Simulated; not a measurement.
Structure search: one Ga2TeS5 candidate

Theory: DFT PBE, scalar-relativistic, plane waves, PAW. Cutoff 420 eV, Gaussian smearing, Γ-centred meshes. Cell and atoms relax first on a coarse mesh, the cell is then made exact in the group found at 0.06 to 0.08 Å, and last on a converged mesh; the steps can't lower the symmetry of their start. No spin polarisation.

The guess for Ga2TeS5 was proposed by analogy with related compounds (P3m1, No. 156). Its size is a guess.

```
CELL_PARAMETERS angstrom
3.70000 0.00000 0.00000
-1.85000 3.20429 0.00000
0.00000 0.00000 15.20000
ATOMIC_POSITIONS crystal
Ga 0.33333 0.66667 0.31600
Ga 0.66667 0.33333 0.08900
Te 0.33333 0.66667 0.68300
S 0.66667 0.33333 0.36500
S 0.33333 0.66667 0.16500
S 0.00000 0.00000 0.00000
S 0.00000 0.00000 0.58000
S 0.66667 0.33333 0.78600
```

The zero of energy is the elements' standard structures at the same level; no fitted shifts are applied.

Q: What does it relax into?

A: The symmetry stays P3m1 (No. 156). The volume per atom grows by 11.3 %, from 22.5 to 25.1 Å³. The shortest distance goes from 2.26 Å (Ga–S) to 2.23 Å (Ga–S). The ratio c/a of the conventional cell changes by a factor of 1.10. Conventional cell: a = 3.714 Å, c = 16.798 Å. Ga on its first site has 1 S at 2.23 Å and 3 S at 2.37 Å; around Ga on its second site lie 3 S at 2.42 Å and 3 S at 2.63 Å; around Te lie 6 S at 2.67 Å; around S on its first site lie 3 Ga at 2.37 Å; around S on its second site lie 1 Ga at 2.23 Å and 3 Ga at 2.63 Å; 3 more sites not described.

```xyz
8
Lattice="3.7135 0.0000 0.0000 -1.8568 3.2160 0.0000 0.0000 0.0000 16.7978" Properties=species:S:1:pos:R:3 pbc="T T T"
Ga    0.0000    2.1440    5.0537
Ga    1.8568    1.0720    1.3050
Te    0.0000    2.1440   11.5663
S     1.8568    1.0720    6.0655
S     0.0000    2.1440    2.8265
S     0.0000    0.0000    0.1838
S     0.0000    0.0000    9.9667
S     1.8568    1.0720   13.1570
```

Q: How does it come out in energy, and is it a metal?

A:

| Quantity | Value |
| --- | --- |
| Energy over the elements | −0.337 eV/atom |
| Gap on the 12×12×2 mesh of the 8-atom cell | 0.78 eV |

It lies below the elements, which doesn't yet make it stable against other compounds or structures.

The last run used Gaussian smearing of 0.02 eV. No dispersion correction is applied, so the spacing and binding between layers, chains or molecules are poorly described. Spin–orbit coupling, which can matter for Te, is left out. Kohn–Sham gaps at this level usually fall short of measured ones. The missing spin–orbit coupling can work the other way here. The reference forms of S and Te are held partly by dispersion forces, which this level lacks. A later test with randomly moved atoms came back to the same energy, though modes that don't fit the test's cell weren't probed.

Timing: of two of the runs behind this (PBE cell relaxation; inputs of 8 atoms), the shorter took 15 s of wall time and the longer 2.5 min, on one thread of Intel Xeon Platinum 8488C (Sapphire Rapids). Launch command: `dft run input.yaml --threads 1 --pin off --max-ram 2560MiB --backend cpu --events-out ev --progress --plain --runs-dir out`. The hosts were shared, so the times are rough. The program was a development build.
